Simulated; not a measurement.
# InGaP2: the band gap up the ladder of functionals

One table from this session's results is given with a row withheld; the runs are named, their logs left out.

Program: an electronic-structure code. PAW datasets, plane waves. Spin-unpolarised throughout. Whether this structure exists isn't addressed.

## The cell

The cell was relaxed beforehand with r2SCAN.

Space group I-42d (No. 122), tetragonal; a = 5.691 Å, c = 11.284 Å in the conventional setting, 22.84 Å³ an atom. Ga has 4 P at 2.37 Å; P has 2 Ga at 2.37 Å and 2 In at 2.55 Å; In has 4 P at 2.55 Å.

As a file:

```cif
data_structure
_symmetry_space_group_name_H-M 'I-42d'
_symmetry_Int_Tables_number 122
_cell_length_a 5.6905
_cell_length_b 5.6905
_cell_length_c 11.2840
_cell_angle_alpha 90.000
_cell_angle_beta 90.000
_cell_angle_gamma 90.000
_cell_volume 365.40
loop_
_atom_site_label
_atom_site_type_symbol
_atom_site_symmetry_multiplicity
_atom_site_Wyckoff_symbol
_atom_site_fract_x
_atom_site_fract_y
_atom_site_fract_z
_atom_site_occupancy
Ga1 Ga 4 a 0.00000 0.00000 0.00000 1
P1 P 8 d 0.22293 0.25000 0.12500 1
In1 In 4 b 0.50000 0.50000 0.00000 1
```

Set-up of the first run:

input.yaml reads:

```yaml
crystal:
  lattice:
    - [-2.8452601469, 2.8452601469, 5.6419954506]
    - [2.8452601469, -2.8452601469, 5.6419954506]
    - [2.8452601469, 2.8452601469, -5.6419954506]
  atoms:
    - { symbol: Ga, position: [0.0, 0.0, 0.0] }
    - { symbol: P, position: [0.375, 0.3479346826, 0.4729346826] }
    - { symbol: Ga, position: [0.75, 0.25, 0.5] }
    - { symbol: P, position: [0.0979346826, 0.625, -0.0270653174] }
    - { symbol: In, position: [0.5, 0.5, 0.0] }
    - { symbol: P, position: [0.875, 0.9020653174, 0.5270653174] }
    - { symbol: In, position: [0.25, 0.75, 0.5] }
    - { symbol: P, position: [0.6520653174, 0.125, 0.0270653174] }
kpoints:
  mp_grid: { grid: [6, 6, 6] }
  band_path:
    path:
      - [[0.0, 0.0, 0.0], [8.089629488546e-19, -8.089629488546e-19, 0.5], [0.25, 0.25, 0.25], [1.452871210856e-17, 0.5, -1.452871210856e-17], [0.0, 0.0, 0.0], [0.5, 0.5, -0.5], [0.3135797047862, 0.6864202952138, -0.3135797047862]]
      - [[-0.3135797047862, 0.3135797047862, 0.3135797047862], [0.0, 0.0, 0.0]]
      - [[8.089629488546e-19, -8.089629488546e-19, 0.5], [-0.1271594095724, 0.1271594095724, 0.5]]
      - [[0.5, 0.5, -0.1271594095724], [0.5, 0.5, -0.5]]
    npoints: 10
hamiltonian:
  xc: pbe
scf:
  occupations: { method: fermi_dirac, width: 0.02 }
  n_extra_bands: 6
output:
  forces: true
  stress: true
  eigenvalues: true
```

Launch:

```sh
$ dft run input.yaml --threads 4 --pin off --max-ram 6451MiB --backend cpu --events-out ev --progress --plain --runs-dir out
```

Among the steps run: PBE band path; Single point with r2SCAN; HSE06; Single point with PBE+SOC; PBE0 at the same geometry.

One table of the session follows, with a row left open; its other results are not shown here.

| level | gap (eV) |
| --- | --- |
| PBE | 1.11 |
| r2SCAN | 1.59 |
| HSE06 | ? |
| PBE+SOC | 1.09 |
| PBE0 | 2.58 |

Q: Estimate the row for HSE06 from the others.

As computed: gap (eV): 1.97. In the column «gap (eV)» it lies between r2SCAN (1.59) and PBE0 (2.58).

Meshes: PBE 6×6×6, r2SCAN 6×6×6, HSE06 4×4×4, PBE+SOC 6×6×6, PBE0 4×4×4

What this shows: PBE+SOC gives the least gap, 1.09 eV, and PBE0 the largest, 2.58 eV. PBE reaches 57 % of the HSE06 value, and r2SCAN 81 %. PBE0 lies 0.61 eV above HSE06, which differs from it by screening the long-range exchange.

Limits of these values: Warnings in the runs' records: stress scf threshold loose, stress exchange threshold loose.

Cost: 5 timed runs behind this (inputs of 8 atoms) took 16 s to 3.3 min of wall time each (median 74 s), on 4 threads of Arm Neoverse V1. Among them: PBE band structure, 16 s; r2SCAN single point, 17 s; PBE0 single point, 3.3 min; HSE06 single point, 3.3 min. This isn't a like-for-like benchmark. The hosts were shared with other jobs. The program was a development build.
